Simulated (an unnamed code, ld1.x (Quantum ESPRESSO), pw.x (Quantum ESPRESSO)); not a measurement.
Equation-of-state test of one RRKJ potential (Ag)

ld1.x (Quantum ESPRESSO) 7.5 input, shortened:

```
&input
   title='Ag', zed=47., rel=1, dft='PBE', iswitch=3,
   config='[Kr] 4d10 5s1 5p0'
 /
 &inputp
   pseudotype=2, tm=.false., rho0=0.01, lloc=-2, rcloc=2.40,
   nlcc=.false.
 /
3
5S  1  0   1.00   0.00  2.35  2.35  0.0
5P  2  1   0.00   0.00  3.70  3.70  0.0
4D  3  2  10.00   0.00  2.00  2.00  0.0
 &test
   configts(1)='4d10 5s1 5p0'
 /
```

Crystal test: fcc Ag in pw.x 7.5, no spin, 14³ k-points, Fermi–Dirac smearing 0.01 Ry, cutoffs 75/300 Ry. The reference is all-electron LAPW (unnamed code) with the same functional, mesh and smearing; V0 and B0 come from Birch–Murnaghan fits to the pressures at five volumes. Errors are pseudo minus all-electron; Δ is the rms difference of the E(V) curves that follow from these fits, minima aligned, over ±6 % about the mean V0. Mesh and smearing are coarse, so the numbers serve the comparison and aren't converged zero-temperature values; the lattice is a test structure that the element need not adopt.

```csv
V (Å³/atom),P all-electron (GPa),P pseudo (GPa)
16.982,5.22,6.83
17.429,2.32,3.72
17.876,-0.12,1.09
18.323,-2.19,-1.14
18.770,-3.93,-2.99
```

All-electron: a0 = 4.149 Å (V0 = 17.85 Å³/atom), B0 = 90.5 GPa.

Pseudopotential: mean pressure error (GPa): +1.24; a0 (Å): 4.167; a0 error (%): +0.44; B0 error (%): -0.5; Δ (meV/atom): 4.7. The largest radius (3.70 bohr) exceeds half the bond length (2.77 bohr), so the spheres overlap, which is one possible source of error among others.

Problem. At the middle volume, how do free energy and pressure move when the wave cutoff is lowered (ecutrho kept at four times it)?

Solution.

```csv
cutoff (Ry),shift of F (meV/atom),shift of P (GPa)
34,+1625.9,-110.67
45,+25.5,-1.08
60,+5.2,-0.47
```

The run at the middle volume (104 k-points, 8 iterations) took about 13 s on one core of a shared host (Neoverse-V2, 96 threads, 742 GiB, load 18).
